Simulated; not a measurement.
## AlH3: stable or not

It was reached by relaxing an invented guess, and it needn't be the stable form of this composition.

Theory: DFT PBE, scalar-relativistic, plane waves, PAW. Settings of the last relaxation (16-atom cell): 420 eV, 4×4×4 k points, Gaussian smearing of 0.02 eV, no spin polarisation.

```
Al H
1.0
     5.53041    0.00000    0.00000
     0.00000    5.53041    0.00000
     0.00000    0.00000    5.53041
Al H
4 12
Direct
  0.87500 0.12500 0.62500
  0.37500 0.37500 0.37500
  0.12500 0.62500 0.87500
  0.62500 0.87500 0.12500
  0.62500 0.29605 0.54605
  0.12500 0.20395 0.45395
  0.04605 0.87500 0.70395
  0.95395 0.37500 0.79605
  0.79605 0.95395 0.37500
  0.70395 0.04605 0.87500
  0.20395 0.45395 0.12500
  0.29605 0.54605 0.62500
  0.45395 0.12500 0.20395
  0.54605 0.62500 0.29605
  0.87500 0.70395 0.04605
  0.37500 0.79605 0.95395
```

Energies over the elements count from the elements' standard structures at the same level (H₂ as a molecule), with no fitted energy shifts.

Question: These tests were run: energy against the elements; phonons at Γ. What do they show?

Answer:

```json
{"test": "energy against the elements", "result": "+0.056 eV/atom"}
{"test": "phonons at Γ", "result": "imaginary modes down to 109i cm⁻¹"}
```

It fails 2 tests: energy against the elements and phonons at Γ. So it isn't even a local minimum.

With hydrogen, zero-point motion can shift formation energies by some tens of meV/atom. The run for the phonons used a 4×4×4 k mesh.

Wall time of the runs, where recorded: PBE single point (16 atoms), 1.2 s; PBE cell relaxation (16 atoms), 2.6 s; PBE phonon run, 32 s. They ran on 4 threads of Intel Xeon Platinum 8488C (Sapphire Rapids). Launch command: `dft run input.yaml --threads 4 --pin off --max-ram 8192MiB --backend cpu --events-out ev --progress --plain --runs-dir out`. The times give a sense of scale, and aren't a controlled comparison. The hosts were shared, and the program was a development build.
